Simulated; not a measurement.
**AlAs (h-MgO (five-fold) type): optical response by level**

Aim: the dielectric function of AlAs (h-MgO (five-fold) type) in the independent-particle picture, and how it depends on the functional. Plan: optics with PBE on 6×6×4; optics with r2SCAN on 6×6×4; optics with LDA on 6×6×4.

Method: plane waves, PAW; no local fields, no excitons.

1 further run of the same task is left out (it didn't finish).

### Step 1. The starting structure

The structure is hexagonal, space group P6_3/mmc (No. 194). Conventional cell: a = 4.205 Å, b = 4.205 Å, c = 5.744 Å, α = 90.00°, β = 90.00°, γ = 120.00°. Al (site symmetry -6m2) has 3 As at 2.43 Å as nearest neighbours. Around As (site symmetry -6m2) lie 3 Al at 2.43 Å.

Coordinates:

```
CELL_PARAMETERS angstrom
4.20470 0.00000 0.00000
-2.10235 3.64138 0.00000
0.00000 0.00000 5.74358
ATOMIC_POSITIONS crystal
Al 0.33333 0.66667 0.25000
Al 0.66667 0.33333 0.75000
As 0.66667 0.33333 0.25000
As 0.33333 0.66667 0.75000
```

Cell and atoms come from an earlier r2SCAN relaxation.

### Step 2. Optics, PBE

The input, input.yaml:

```yaml
crystal:
  lattice:
    - [4.2047007435, 0.0, 0.0]
    - [-2.1023503718, 3.6413776592, 0.0]
    - [0.0, 0.0, 5.7435799658]
  atoms:
    - { symbol: Al, position: [0.3333333333, 0.6666666667, 0.25] }
    - { symbol: Al, position: [0.6666666667, 0.3333333333, 0.75] }
    - { symbol: As, position: [0.6666666667, 0.3333333333, 0.25] }
    - { symbol: As, position: [0.3333333333, 0.6666666667, 0.75] }
kpoints:
  mp_grid: { grid: [6, 6, 4] }
hamiltonian:
  xc: pbe
scf:
  occupations: { method: fermi_dirac, width: 0.02 }
output:
  optics: { e_range: [0, 12], de: 0.05, sigma: 0.1, bands: auto }
  write_density: true
  write_potential: true
  elf: true
  volumetric_format: npy
```

Command:

```
$ dft run input.yaml --threads 4 --pin off --max-ram 3686MiB --backend cpu --events-out ev --progress --plain --runs-dir out
```

The program printed:

```text
Warning: RAYON_NUM_THREADS=4 ignored (pool sized by the plan → 4); use --threads N
Engine: dft, aarch64-unknown-linux-gnu
Pseudopotentials: kind: paw
Pseudopotential: Al, paw, valence charge 3, recommended cutoff 420 eV (normal), Al.paw
Pseudopotential: As, paw, valence charge 15, recommended cutoff 420 eV (normal), As.paw
Functional definition: PBE
  parameter kappa = 0.804
  parameter beta = 0.06672455060314922
  exchange = pbe_x(kappa = kappa, mu = beta*pi^2/3)
  correlation = pbe_c(beta = beta)
Crystal: 4 atoms, lattice volume = 87.939 Å³
Basis set: ecut = 420 eV, 1681 PW (Γ)
Bands: 22, of which v1, the nominal top of the filled ones, is band 18 counted from 1 (17 counted from 0)
Symmetry: 24 space group operations
Space group: P63/mmc (ITA 194), of the structure as read, at distance tolerance 4.4e-5 Å
k-points: 21 of 144
Non-local potential: Al, projectors of the file, l = 0: 2, l = 1: 2, l = 2: 1
Non-local potential: As, projectors of the file, l = 0: 2, l = 1: 2, l = 2: 3, l = 3: 1
PAW form: soft (Blöchl's): semilocal exchange-correlation on the pseudo side does not see the compensation charge
PAW one-centre angular grid: Al, 110 points (default); XC on 64 Gauss nodes
PAW one-centre angular grid: As, 590 points (default); XC on 64 Gauss nodes
Initial density: superposition of atomic densities (neutral atoms: chi_scale 0, normalization atom), corrected by the library's trained network
Initial wavefunctions: pseudopotential atomic-orbital guess
Functional: x = pbe(κ = 0.804, μ = 0.2195149727645171), c = pbe(β = 0.06672455060314922)
SCF iter   1: F=—  HF=-10788.094578 eV  |F-HF|=—  |Δ(HF+E_count)|=         —  Δρ=1.27e-3  dr2=9.51e-4  ethr=1.77e-3  ⟨swp⟩=6.6  Hψ=2304  notcnv=0
preconditioner: auto → Resta (q_TF=auto, 2.351 Å⁻¹)  ε∞=4.8  [insulator: Δε(μ)=0.260 eV  Ē_g=8.166 eV  σ=0.020 eV  W_gap=0.83  n_scr=22 (ndim 8)  ℏωp=15.8 eV  f_vac=0.026  D(μ)=0.58/eV (n_scr^D=0)  ε∞_Penn≈4.8]
SCF iter   2: F=—  HF=-10788.094716 eV  |F-HF|=—  |Δ(HF+E_count)|=   1.38e-4  Δρ=7.38e-4  dr2=3.54e-4  ethr=2.64e-6  ⟨swp⟩=2.1  Hψ=838  notcnv=0
SCF iter   3: F=—  HF=-10788.095173 eV  |F-HF|=—  |Δ(HF+E_count)|=   4.57e-4  Δρ=1.50e-4  dr2=2.08e-5  ethr=9.84e-7  ⟨swp⟩=2.0  Hψ=903  notcnv=0
SCF iter   4: F=—  HF=-10788.095142 eV  |F-HF|=—  |Δ(HF+E_count)|=   3.10e-5  Δρ=6.92e-5  dr2=4.05e-6  ethr=5.79e-8  ⟨swp⟩=2.0  Hψ=841  notcnv=0
SCF iter   5: F=—  HF=-10788.095147 eV  |F-HF|=—  |Δ(HF+E_count)|=   5.07e-6  Δρ=2.37e-5  dr2=5.45e-7  ethr=1.12e-8  ⟨swp⟩=2.0  Hψ=843  notcnv=0
SCF iter   6: F=—  HF=-10788.095149 eV  |F-HF|=—  |Δ(HF+E_count)|=   1.82e-6  Δρ=8.07e-6  dr2=5.52e-8  ethr=1.51e-9  ⟨swp⟩=2.0  Hψ=839  notcnv=0
SCF iter   7: F=—  HF=-10788.095149 eV  |F-HF|=—  |Δ(HF+E_count)|=   8.23e-8  Δρ=3.04e-6  dr2=5.44e-9  ethr=1.53e-10  ⟨swp⟩=2.0  Hψ=841  notcnv=0
SCF iter   8: F=—  HF=-10788.095149 eV  |F-HF|=—  |Δ(HF+E_count)|=   3.10e-9  Δρ=9.35e-7  dr2=5.68e-10  ethr=1.51e-11  ⟨swp⟩=2.0  Hψ=819  notcnv=0
SCF iter   9: F=-10788.095149 eV  HF=-10788.095149 eV  |F-HF|=3.64e-12  |Δ(HF+E_count)|=  4.80e-10  Δρ=8.58e-8  dr2=5.30e-12  ethr=1.00e-12  ⟨swp⟩=1.1  Hψ=1390  notcnv=0
SCF 1 converged in 9 iterations: F = -10788.095149 eV  dr2 = 5.30e-12
NSCF: frozen V_eff on 21 k-points
Optics k sum: 0 of 21 k-points
[...]
output.optics: what the bands over the 97 summed would add to eps1, eps2 and the energy-loss function is held between a lower and an upper bound (4 Lanczos steps). eps1, eps2 and their loss function (loss_summed_bands) are given on every row as the summed bands alone make them. Along an axis, on a row where the two bounds hold the loss function to about 1 % of the greater of itself and 0.5 % of |1/eps|, its cell (loss_completed) is given, with the completed eps1 and eps2 that it is formed of (a cell that is left empty reads nan in the table and null in the record). The two bounds hold it so along every axis on all 240 rows up to 12.000 eV. The run works to bound the rows up to 31.333 eV and no higher ones: a peak of the loss function over that energy may be left empty with no warning. To have the run work for it, set output.optics.bands.spectra_wanted_up_to to a higher energy. perfect_screening_sum, loss_f_sum_n_eff and, beside carriers, perfect_screening_limit are those of loss_summed_bands: over the bounded function the two sums would run over rows that are not all bounded, and lack what the bands left out lay past the top of the energy grid. Bounded is said of the bands left out alone, which are those that the basis at basis.ecutwfc holds: it says nothing of that cutoff, of the k-point mesh, of what the sum inside its cells errs by (eps2_relative_error), of the factors of all_electron_strengths, nor of how far the SCF is converged. The bands left out are taken at the k-points, and what their mean over the points' cells stands off that by is in neither bound: the run's estimate of it, which the test of a row counts in, is 0.00 % of |eps| at the most among the values given; where the mean stood off by over 0.5 % the points' spread read 0.1 to 3 times that
SCF converged after 9 iterations
Free energy (F): -10788.095149 eV
Harris-Foulkes:  -10788.095149 eV  (|F-HF|=3.64e-12)
Internal energy: -10788.094379 eV  (E = F + TS)
E sigma→0 (E₀):  -10788.094764 eV
Entropy (-TS):   -0.000770 eV (-0.193 meV/atom)
Fermi energy:    7.540343 eV
--- Per-component energies (eV) ---
  E_band       = -518.197828
  E_kinetic    = 253.442694
  E_local      = -4181.270573  (includes V_loc(G=0)·N_el)
  E_nonlocal   = -1320.906765
  E_hartree    = 2245.577717
  E_xc         = -238.184000
  E_vxc        = -216.900109  (∫ρ·V_xc dr)
  E_paw        = -4605.268792  (= ΣΔE_a)
  E_vpaw       = 456.281432  (= ΣTr[D̂ρ^β])
  E_aug_tail   = 0.000011  (compensation charges beyond the density's cutoff)
  E_ewald      = -2941.484671
  E_smearing   = -0.000770  (= −TS)
  E_closure    = -0.000000  (closes the sum)
  Σ components = -10788.095149   (vs F -10788.095149, Δ=0.00e0)
--- Band table (eV; the first three rows and the last of 21) ---
  k-point 0: bands = ["-27.6247", "-27.6247", "-27.6247", "-27.6247", "-27.6027", "-27.6019", "-27.5976", "-27.5976", "-27.5948", "-27.5948", "-5.2905", "-3.1514", "2.0605", "4.8328", "4.8328", "6.3215", "6.3949", "6.3949", "8.3789", "8.8432", "10.1204", "10.1204"]
  k-point 1: bands = ["-27.6247", "-27.6247", "-27.6247", "-27.6247", "-27.6025", "-27.6020", "-27.5972", "-27.5972", "-27.5952", "-27.5952", "-5.0707", "-3.6219", "2.8609", "5.0183", "5.0183", "6.1131", "6.1131", "6.5224", "6.7708", "10.1474", "10.1860", "10.1860"]
  k-point 2: bands = ["-27.6247", "-27.6247", "-27.6247", "-27.6247", "-27.6022", "-27.6022", "-27.5962", "-27.5962", "-27.5962", "-27.5962", "-4.4523", "-4.4523", "4.5794", "4.5794", "5.5178", "5.5178", "5.5178", "5.5178", "8.1797", "8.1797", "10.6639", "10.6639"]
  k-point 20: bands = ["-27.6245", "-27.6245", "-27.6243", "-27.6243", "-27.6018", "-27.6018", "-27.5964", "-27.5964", "-27.5962", "-27.5962", "-3.3372", "-3.3372", "0.9532", "0.9532", "3.2079", "3.2079", "7.1385", "7.1385", "9.7849", "9.7849", "12.5292", "12.5292"]
```

Wall time 1.8 min (4 threads of Arm Neoverse V2, shared host); peak memory 0.92 GiB.

From the head of optics.tsv:

```
# eps2_relative_error = 0.0017
# drude_weight_relative_error = 0.0145
# drude_damping_ev = 0e0
# drude_plasma_energy_squared_ev2(xx yy zz xy xz yz) = 8.032288 8.032288 4.837333 0.000000 0.000000 0.000000
# drude_plasma_energy_ev(xx yy zz) = 2.834129 2.834129 2.199394
# f_sum_n_eff(xx yy zz) = 18.869412 18.869412 18.683539 of n_electrons = 36.000000
# n_bands = 97
# n_bands_set_by = photon_energy
# valid_up_to_ev = 42.964550
```

The dielectric function from optics.tsv (yy equals xx), one row in 6 (narrow peaks fall between the rows):

```
E (eV)  ε₂ xx  ε₂ zz     ε₁ xx     ε₁ zz
  0.05   4.50  12.06  -3187.90  -1886.00
  0.35   5.29   8.66    -55.14    -27.07
  0.65   2.13   3.20     -7.42      5.66
  0.95   1.96   3.10      3.50     13.67
  1.25   3.25   4.54      8.37     17.12
  1.55   3.99   4.51      7.46     18.05
  1.85   1.53   3.31      9.22     21.85
  2.15   0.93   3.76     12.82     31.60
  2.45   3.49  18.39     17.48     43.02
  2.75  11.29  61.66     17.56     28.92
  3.05  12.56  52.39     12.40     -7.43
  3.35  10.25  30.27     12.29    -21.52
  3.65  15.97  17.44     18.93    -16.31
  3.95  24.99  11.80      9.66    -13.60
  4.25  24.75   8.08     -0.53    -10.86
  4.55  16.71   5.85     -5.51     -8.41
  4.85  10.95   4.40     -2.50     -6.33
  5.15  15.47   3.48     -0.50     -4.00
  5.45  12.77   5.63     -5.08     -0.32
  5.75  11.51   6.51     -6.78     -3.41
  6.05   8.25   5.92     -6.76     -3.50
  6.35   6.67   5.34     -6.38     -3.94
  6.65   5.39   4.25     -5.96     -3.81
  6.95   4.19   4.37     -5.35     -3.89
  7.25   3.53   3.49     -4.68     -4.21
  7.55   3.06   2.72     -4.18     -3.76
  7.85   2.69   2.30     -3.77     -3.40
  8.15   2.50   2.05     -3.42     -3.10
  8.45   2.13   1.66     -3.31     -2.81
  8.75   1.79   1.58     -3.08     -2.55
  9.05   1.45   1.26     -2.78     -2.37
  9.35   1.24   1.17     -2.45     -2.12
  9.65   1.09   1.03     -2.22     -1.96
  9.95   0.96   0.91     -1.94     -1.79
 10.25   0.89   0.78     -1.77     -1.63
 10.55   0.82   0.68     -1.56     -1.46
 10.85   0.76   0.59     -1.47     -1.31
 11.15   0.64   0.52     -1.34     -1.14
 11.45   0.52   0.46     -1.19     -1.01
 11.75   0.49   0.43     -1.00     -0.85
```

Tallest peaks of ε₂ (mean of the periodic axes): 14.4 at 0.15 eV, 29.0 at 2.85 eV, 20.7 at 3.90 eV.

### Step 3. Optics, r2SCAN

input.yaml: that of step 2 with these lines changed.

```diff
@@ -13,3 +13,3 @@
 hamiltonian:
-  xc: pbe
+  xc: r2scan
 scf:
```

Command:

```
$ dft run input.yaml --threads 4 --pin off --max-ram 3686MiB --backend cpu --events-out ev --progress --plain --runs-dir out
```

The program printed:

```text
Warning: RAYON_NUM_THREADS=4 ignored (pool sized by the plan → 4); use --threads N
[... 2 set-up lines as earlier in the session ...]
Pseudopotential: Al, paw, valence charge 3, recommended cutoff 500 eV (meta_gga), Al.paw
Pseudopotential: As, paw, valence charge 15, recommended cutoff 500 eV (meta_gga), As.paw
Functional definition: r2SCAN
  parameter k0 = 0.174
  parameter k1 = 0.065
  parameter a1 = 4.9479
  exchange = r2scan_x(k0 = k0, k1 = k1, a1 = a1)
  correlation = r2scan_c
Crystal: 4 atoms, lattice volume = 87.939 Å³
Basis set: ecut = 500 eV, 2223 PW (Γ), exchange–correlation on 128×128×180 points (64 copies of the dense FFT grid, shifted against one another)
Bands: 22, of which v1, the nominal top of the filled ones, is band 18 counted from 1 (17 counted from 0)
[... 2 set-up lines as earlier in the session ...]
k-points: 21 of 144
[... 3 set-up lines as earlier in the session ...]
PAW frozen core: Al, regenerated for the run's functional (the file was generated under x = pbe(κ = 0.804, μ = 0.2195149727645171), c = pbe(β = 0.06672455060314922))
PAW frozen core: As, regenerated for the run's functional (the file was generated under x = pbe(κ = 0.804, μ = 0.2195149727645171), c = pbe(β = 0.06672455060314922))
PAW one-centre angular grid: Al, 302 points (default); XC on 160 Gauss nodes
PAW one-centre angular grid: As, 590 points (default); XC on 160 Gauss nodes
[... 2 set-up lines as earlier in the session ...]
Functional: x = r2scan, c = r2scan; τ floored in thin density (d = 2e-4 eV/Å³)
SCF iter   1: F=—  HF=-10811.145073 eV  |F-HF|=—  |Δ(HF+E_count)|=         —  Δρ=4.73e-3  dr2=3.90e-2  dr2_τ=1.62e-2  ethr=1.77e-3  ⟨swp⟩=6.7  Hψ=2295  notcnv=0
preconditioner: auto → LDOS  [insulator: Δε(μ)=0.111 eV  Ē_g=8.784 eV  σ=0.020 eV  W_gap=0.81  n_scr=22 (ndim 8)  ℏωp=15.8 eV  f_vac=0.027  D(μ)=0.64/eV (n_scr^D=2)  ε∞_Penn≈4.3  β→1.0]
SCF iter   2: F=—  HF=-10811.198068 eV  |F-HF|=—  |Δ(HF+E_count)|=   5.30e-2  Δρ=2.99e-3  dr2=1.11e-2  dr2_τ=2.59e-4  ethr=1.08e-4  ⟨swp⟩=3.0  Hψ=1161  notcnv=0
SCF iter   3: F=—  HF=-10811.187609 eV  |F-HF|=—  |Δ(HF+E_count)|=   1.05e-2  Δρ=7.24e-4  dr2=6.14e-4  dr2_τ=5.21e-6  ethr=3.10e-5  ⟨swp⟩=3.0  Hψ=967  notcnv=0
SCF iter   4: F=—  HF=-10811.187497 eV  |F-HF|=—  |Δ(HF+E_count)|=   1.12e-4  Δρ=1.57e-4  dr2=2.48e-5  dr2_τ=1.32e-7  ethr=1.71e-6  ⟨swp⟩=2.0  Hψ=924  notcnv=0
SCF iter   5: F=—  HF=-10811.187501 eV  |F-HF|=—  |Δ(HF+E_count)|=   3.85e-6  Δρ=2.13e-5  dr2=2.41e-7  dr2_τ=9.27e-9  ethr=6.89e-8  ⟨swp⟩=2.0  Hψ=632  notcnv=0
SCF iter   6: F=—  HF=-10811.187502 eV  |F-HF|=—  |Δ(HF+E_count)|=   7.61e-7  Δρ=4.02e-6  dr2=1.47e-8  dr2_τ=1.20e-10  ethr=6.68e-10  ⟨swp⟩=2.0  Hψ=642  notcnv=0
SCF iter   7: F=—  HF=-10811.187502 eV  |F-HF|=—  |Δ(HF+E_count)|=   3.87e-9  Δρ=4.17e-7  dr2=1.19e-10  dr2_τ=1.88e-12  ethr=4.10e-11  ⟨swp⟩=2.1  Hψ=659  notcnv=0
SCF iter   8: F=-10811.187502 eV  HF=-10811.187502 eV  |F-HF|=0.00e0  |Δ(HF+E_count)|=  1.00e-10  Δρ=3.24e-8  dr2=1.12e-12  dr2_τ=1.56e-14  ethr=1.00e-12  ⟨swp⟩=3.1  Hψ=1151  notcnv=0
SCF 1 converged in 8 iterations: F = -10811.187502 eV  dr2 = 1.12e-12
NSCF: frozen V_eff on 21 k-points
Optics k sum: 0 of 21 k-points
[...]
output.optics: what the bands over the 98 summed would add to eps1, eps2 and the energy-loss function is held between a lower and an upper bound (5 Lanczos steps). eps1, eps2 and their loss function (loss_summed_bands) are given on every row as the summed bands alone make them. Along an axis, on a row where the two bounds hold the loss function to about 1 % of the greater of itself and 0.5 % of |1/eps|, its cell (loss_completed) is given, with the completed eps1 and eps2 that it is formed of (a cell that is left empty reads nan in the table and null in the record). The two bounds hold it so along every axis on all 240 rows up to 12.000 eV. The run works to bound the rows up to 31.333 eV and no higher ones: a peak of the loss function over that energy may be left empty with no warning. To have the run work for it, set output.optics.bands.spectra_wanted_up_to to a higher energy. perfect_screening_sum, loss_f_sum_n_eff and, beside carriers, perfect_screening_limit are those of loss_summed_bands: over the bounded function the two sums would run over rows that are not all bounded, and lack what the bands left out lay past the top of the energy grid. Bounded is said of the bands left out alone, which are those that the basis at basis.ecutwfc holds: it says nothing of that cutoff, of the k-point mesh, of what the sum inside its cells errs by (eps2_relative_error), of the factors of all_electron_strengths, nor of how far the SCF is converged. The bands left out are taken at the k-points, and what their mean over the points' cells stands off that by is in neither bound: the run's estimate of it, which the test of a row counts in, is 0.00 % of |eps| at the most among the values given; where the mean stood off by over 0.5 % the points' spread read 0.1 to 3 times that
SCF converged after 8 iterations
Free energy (F): -10811.187502 eV
Harris-Foulkes:  -10811.187502 eV  (|F-HF|=0.00e0)
Internal energy: -10811.186721 eV  (E = F + TS)
E sigma→0 (E₀):  -10811.187111 eV
Entropy (-TS):   -0.000781 eV (-0.195 meV/atom)
Fermi energy:    7.536949 eV
--- Per-component energies (eV) ---
  E_band       = -538.846781
  E_kinetic    = 254.098026
  E_local      = -4186.399479  (includes V_loc(G=0)·N_el)
  E_nonlocal   = -1321.470446
  E_hartree    = 2251.234493
  E_xc         = -222.485967
  E_vxc        = -231.846750  (∫ρ·V_xc dr)
  E_paw        = -4641.643631  (= ΣΔE_a)
  E_vpaw       = 432.984964  (= ΣTr[D̂ρ^β])
  E_aug_tail   = -0.000014  (compensation charges beyond the density's cutoff)
  E_vtau       = 11.317904  (kinetic-family band-sum trace: ∫τ·v_τ [+ j·A + Jᵃ·Aᵃ] dr)
  E_ewald      = -2941.484671
  E_core_change = -3.035032  (= ΣΔE_core)
  E_smearing   = -0.000781  (= −TS)
  E_closure    = 0.000000  (closes the sum)
  Σ components = -10811.187502   (vs F -10811.187502, Δ=0.00e0)
--- Band table (eV; the first three rows and the last of 21) ---
  k-point 0: bands = ["-28.3941", "-28.3941", "-28.3940", "-28.3940", "-28.3688", "-28.3679", "-28.3622", "-28.3622", "-28.3589", "-28.3589", "-5.9685", "-3.6818", "1.6914", "4.5498", "4.5498", "6.1803", "6.1803", "6.5174", "8.2901", "9.3268", "10.3296", "10.3296"]
  k-point 1: bands = ["-28.3941", "-28.3941", "-28.3940", "-28.3940", "-28.3687", "-28.3680", "-28.3617", "-28.3617", "-28.3594", "-28.3594", "-5.7352", "-4.1897", "2.5590", "4.7441", "4.7441", "5.8869", "5.8869", "6.5208", "6.9766", "10.3905", "10.3905", "10.4550"]
  k-point 2: bands = ["-28.3941", "-28.3941", "-28.3941", "-28.3941", "-28.3683", "-28.3683", "-28.3605", "-28.3605", "-28.3605", "-28.3605", "-5.0777", "-5.0777", "4.4247", "4.4247", "5.2664", "5.2664", "5.2664", "5.2664", "8.4128", "8.4128", "10.8787", "10.8787"]
  k-point 20: bands = ["-28.3937", "-28.3937", "-28.3935", "-28.3935", "-28.3678", "-28.3678", "-28.3608", "-28.3608", "-28.3605", "-28.3605", "-3.9100", "-3.9100", "0.6213", "0.6213", "2.9056", "2.9056", "6.9771", "6.9771", "10.0059", "10.0059", "12.7602", "12.7602"]
```

Run time: 2.4 min. Hardware: 4 threads of Arm Neoverse V2, shared host; peak memory 1.1 GiB.

optics.tsv begins:

```
# eps2_relative_error = 0.0011
# drude_weight_relative_error = 0.0136
# drude_damping_ev = 0e0
# drude_plasma_energy_squared_ev2(xx yy zz xy xz yz) = 5.474815 5.474815 3.765030 0.000000 0.000000 0.000000
# drude_plasma_energy_ev(xx yy zz) = 2.339832 2.339832 1.940369
# f_sum_n_eff(xx yy zz) = 20.017409 20.017409 19.820891 of n_electrons = 36.000000
# n_bands = 98
# n_bands_set_by = photon_energy
# valid_up_to_ev = 45.174821
```

The dielectric function from optics.tsv (yy equals xx), one row in 6 (narrow peaks fall between the rows):

```tsv
E (eV)	ε₂ xx	ε₂ zz	ε₁ xx	ε₁ zz
0.05	7.54	14.26	-2162.70	-1461.70
0.35	3.59	4.33	-37.74	-21.41
0.65	1.26	1.44	-3.70	5.02
0.95	0.94	1.35	3.93	11.20
1.25	1.02	1.76	7.22	14.13
1.55	2.44	2.73	9.13	16.03
1.85	2.01	3.11	8.32	17.06
2.15	1.10	2.79	9.66	19.78
2.45	0.80	3.54	11.90	25.55
2.75	2.34	11.98	14.85	34.61
3.05	7.25	42.43	17.41	43.13
3.35	11.21	53.18	12.44	3.41
3.65	9.02	35.81	11.61	-17.49
3.95	9.37	18.64	16.40	-15.40
4.25	20.12	13.14	13.44	-12.53
4.55	21.18	9.32	6.25	-10.50
4.85	20.16	6.69	-1.72	-8.45
5.15	13.24	5.03	-3.50	-6.55
5.45	11.74	3.87	0.24	-4.61
5.75	14.54	3.44	-3.27	-1.86
6.05	12.04	7.20	-4.46	-2.62
6.35	9.57	5.68	-6.52	-3.40
6.65	7.50	5.40	-5.97	-3.45
6.95	6.12	4.80	-5.67	-3.68
7.25	4.95	4.07	-5.37	-3.18
7.55	4.03	4.12	-4.74	-3.62
7.85	3.41	3.17	-4.20	-3.80
8.15	2.99	2.61	-3.78	-3.40
8.45	2.63	2.20	-3.42	-3.12
8.75	2.51	1.96	-3.12	-2.81
9.05	2.16	1.61	-3.05	-2.58
9.35	1.83	1.52	-2.87	-2.33
9.65	1.49	1.26	-2.60	-2.21
9.95	1.26	1.16	-2.31	-1.91
10.25	1.14	1.05	-2.09	-1.81
10.55	0.99	0.93	-1.85	-1.66
10.85	0.94	0.80	-1.65	-1.52
11.15	0.83	0.70	-1.51	-1.37
11.45	0.81	0.61	-1.39	-1.24
11.75	0.68	0.53	-1.30	-1.09
```

Tallest peaks of ε₂ (mean of the periodic axes): 17.7 at 0.15 eV, 25.9 at 3.30 eV, 18.2 at 4.35 eV. The bands are partly filled, so the low end hangs on the mesh and the damping.

[end of part 1 of 2]
